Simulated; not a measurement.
**BaO: the band gap up the ladder of functionals**

One table from this session's results is given with a row withheld; the runs are named, their logs left out.

Code: an electronic-structure code. PAW datasets, plane waves. (Simulation; spin polarisation is off.)

## The cell

The cell was relaxed beforehand with r2SCAN.

It is cubic, Fm-3m (No. 225); conventional cell a = 5.544 Å, 21.30 Å³ an atom. Near Ba stand 6 O at 2.77 Å; near O stand 6 Ba at 2.77 Å.

Coordinates:

Space group Fm-3m (No. 225). a = 5.544 Å, b = 5.544 Å, c = 5.544 Å, α = 90.00°, β = 90.00°, γ = 90.00°
```json
{"atom": "Ba", "site": "4a", "symmetry": "m-3m", "x": "0.0000", "y": "0.0000", "z": "0.0000"}
{"atom": "O", "site": "4b", "symmetry": "m-3m", "x": "0.5000", "y": "0.0000", "z": "0.0000"}
```

The first run:

Contents of input.yaml:

```yaml
crystal:
  lattice:
    - [0.0, 2.7719426821, 2.7719426821]
    - [2.7719426821, 0.0, 2.7719426821]
    - [2.7719426821, 2.7719426821, 0.0]
  atoms:
    - { symbol: Ba, position: [0.0, 0.0, 0.0] }
    - { symbol: O, position: [0.5, 0.5, 0.5] }
kpoints:
  mp_grid: { grid: [8, 8, 8] }
  band_path:
    path:
      - [[0.0, 0.0, 0.0], [0.5, -9.190976541249e-35, 0.5], [0.625, 0.25, 0.625]]
      - [[0.375, 0.375, 0.75], [0.0, 0.0, 0.0], [0.5, 0.5, 0.5], [0.5, 0.25, 0.75], [0.5, -9.190976541249e-35, 0.5]]
    npoints: 10
hamiltonian:
  xc: pbe
scf:
  occupations: { method: fermi_dirac, width: 0.02 }
  n_extra_bands: 4
output:
  forces: true
  stress: true
  eigenvalues: true
  write_density: true
  write_potential: true
  elf: true
  volumetric_format: npy
```

Command:

```console
> dft run input.yaml --threads 2 --pin off --max-ram 2211MiB --backend cpu --events-out ev --progress --plain --runs-dir out
```

Among the steps run: PBE band path; Single point with r2SCAN; Single point with HSE06; PBE+SOC; Quasiparticle levels, G0W0@PBE; PBE0.

One table of the session follows, with a row left open; its other results are not shown here.

| level | gap (eV) |
| --- | --- |
| PBE | ? |
| r2SCAN | 2.38 |
| HSE06 | 3.32 |
| PBE+SOC | 2.01 |
| G0W0@PBE (127 empty bands) | 3.10 |
| PBE0 | 4.05 |

Q: Estimate the row for PBE from the others.

As computed: gap (eV): 2.05. In the column «gap (eV)» it lies between PBE+SOC (2.01) and r2SCAN (2.38).

Meshes: PBE 8×8×8, r2SCAN 8×8×8, HSE06 6×6×6, PBE+SOC 8×8×8, PBE0 6×6×6

In words: PBE+SOC gives the least gap, 2.01 eV, and PBE0 the largest, 4.05 eV. PBE reaches 66 % of the G0W0@PBE value, and r2SCAN 77 %. PBE0 lies 0.73 eV above HSE06, which differs from it by screening the long-range exchange. G0W0 here is at a finite number of bands, screening cutoff and k mesh, not at the basis limit.

To keep in mind: Warnings in the runs' records: stress exchange threshold loose, stress scf threshold loose.

Cost: 6 timed runs behind this (inputs of 2 atoms) took 1.2 to 57 s of wall time each (median 5.6 s), on 2 threads of Arm Neoverse V1. Among them: PBE band structure, 1.2 s; r2SCAN single point, 2.1 s; PBE0 single point, 56 s; HSE06 single point, 57 s. The times give a sense of scale, and aren't a controlled comparison. The hosts were shared, and the program was a development build.
